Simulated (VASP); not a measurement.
# AsH₃, molecular dynamics at constant energy: which settings are enough?

AsH₃, molecule in box, 4 atoms in the cell. PBE, molecular dynamics; PAW potentials As, H (PBE set). VASP 6.6.1.

Wanted: spread of the conserved energy within 0.5 meV/atom.

Ensemble: NVE; Starting temperature (K): 600; Hydrogen mass (amu): natural.

POSCAR:
```
AsH3
1.0
   12.0000000000      0.0000000000      0.0000000000
    0.0000000000     11.0000000000      0.0000000000
    0.0000000000      0.0000000000     11.0000000000
As H
1 3
Direct
    0.4886875000      0.5496545500      0.4586863600
    0.5358291700      0.5626272700      0.5864500000
    0.4176708300      0.4411909100      0.4956954500
    0.5844958300      0.4678272700      0.4197318200
```

## Time step (fs)

| Time step (fs) | Spread of the conserved energy (meV/atom) | Time (s) |
|---|---|---|
| 3 | 24.22 | 53 |
| 2 | 6.38 | 60 |
| 1.5 | 3.02 | 68 |
| 1 | 1.16 | 69 |
| 0.75 | 0.64 | 92 |
| 0.5 | 0.27 | 113 |
| 0.25 (reference) | 0.08 | 214 |

Chosen: 0.5, the loosest value from which every tighter one stays within the tolerance.

## All choices together

| Input | Spread of the conserved energy (meV/atom) | Time (s) |
|---|---|---|
| chosen settings | 0.27 | 113 |
| reference settings throughout | 0.08 | 214 |

The tolerance is met.

## The input

INCAR:
```
GGA = PE ; PREC = Normal
ENCUT = 250 ; EDIFF = 1E-6
NELMIN = 4 ; NELM = 60
ALGO = Normal ; LREAL = Auto
LASPH = True ; ISMEAR = 0
SIGMA = 0.05 ; ISYM = 0
LWAVE = False ; LCHARG = False
IBRION = 0 ; NSW = 80
POTIM = 0.5 ; TEBEG = 600
MDALGO = 1 ; ANDERSEN_PROB = 0.0
ISIF = 0 ; RANDOM_SEED = 170327 0 0
NCORE = 4
```

KPOINTS:
```
k-points
0
Gamma
  1 1 1
```

Commands:
```
cat potpaw_PBE.64/As/POTCAR potpaw_PBE.64/H/POTCAR > POTCAR
mpirun -np 4 vasp_gam > vasp.out
```

Limits: 40 fs of 4 atoms are too short for converged averages; so short a run can't show a slow drift of the energy.

The chosen input took VASP 6.6.1 113 s on 4 cores (Intel Xeon Platinum 8488C (Sapphire Rapids)), a shared host.

## An input that fails: time step far too long

It runs to its end, but against the unchanged starting input it is off by 4.61e7 meV/atom in the spread of the conserved energy.

Changes against the starting input:
```
- NSW = 80
- POTIM = 0.5
+ NSW = 20
+ POTIM = 5
```
